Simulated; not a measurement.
Theory: DFT PBE, scalar-relativistic, plane waves, PAW. Settings: cutoff 420 eV, Γ-centred meshes spaced at most about 0.3 Å⁻¹, and about 0.25 Å⁻¹ or finer for metals (2π included), Gaussian smearing. No spin polarisation.

These are static total energies at zero pressure.

Question: Order these relaxed structures of In3GaN4 by energy, lowest first, with the energy over the lowest of them.
A.

```
CELL_PARAMETERS angstrom
4.62427 0.00000 0.00000
0.00000 4.62427 0.00000
0.00000 0.00000 4.62427
ATOMIC_POSITIONS crystal
In 0.50000 0.50000 0.00000
In 0.00000 0.50000 0.50000
In 0.50000 0.00000 0.50000
Ga 0.00000 0.00000 0.00000
N 0.00000 0.00000 0.50000
N 0.50000 0.00000 0.00000
N 0.00000 0.50000 0.00000
N 0.50000 0.50000 0.50000
```

B.

```
CELL_PARAMETERS angstrom
3.28420 -4.57706 0.00000
3.28420 4.57706 0.00000
0.00000 0.00000 3.29298
ATOMIC_POSITIONS crystal
In 0.00000 0.50000 0.00000
In 0.50000 0.00000 0.00000
In 0.00000 0.00000 0.50000
Ga 0.50000 0.50000 0.50000
N 0.75423 0.75423 0.00000
N 0.24577 0.24577 0.00000
N 0.72435 0.27565 0.50000
N 0.27565 0.72435 0.50000
```

C.

```
CELL_PARAMETERS angstrom
3.49063 0.00000 0.00000
-1.74531 3.02297 0.00000
0.00000 0.00000 11.36560
ATOMIC_POSITIONS crystal
In 0.00000 0.00000 0.74952
In 0.33333 0.66667 0.00877
In 0.33333 0.66667 0.49010
Ga 0.00000 0.00000 0.24660
N 0.00000 0.00000 0.07483
N 0.00000 0.00000 0.55777
N 0.33333 0.66667 0.29625
N 0.33333 0.66667 0.81697
```

Answer: C (0 meV/atom), B (275 meV/atom), A (300 meV/atom). Forms: C P3m1; B Cmmm; A Pm-3m. Counting N atoms around Ga and In (those within 1.25 times the shortest such distance or 1.15 times the sum of covalent radii; a plus sign parts nearer from farther groups; the shortest distance is added where it is long for a bond; a slash parts the counts of unlike sites): C has In 4, Ga 4; B has In 4+2/6, Ga 2+4; A has In 6, Ga 6 from 2.3 Å. Origin: A and B, invented; C, reached from a Materials Project cell. The lowest form computed isn't among them: it has In and Ga ordered on zinc blende sites, space group P-43m (No. 215), 14.9 Å³/atom and lies 15 meV/atom below the best shown. Even the lowest of the cells shown lies +0.03 eV/atom against the elements.

For metals, differences of a few meV/atom aren't resolved. Cells relaxed within their symmetry can be saddle points. Some structure types and database cells were kept out of the candidates from the start, so a known form may be missing.
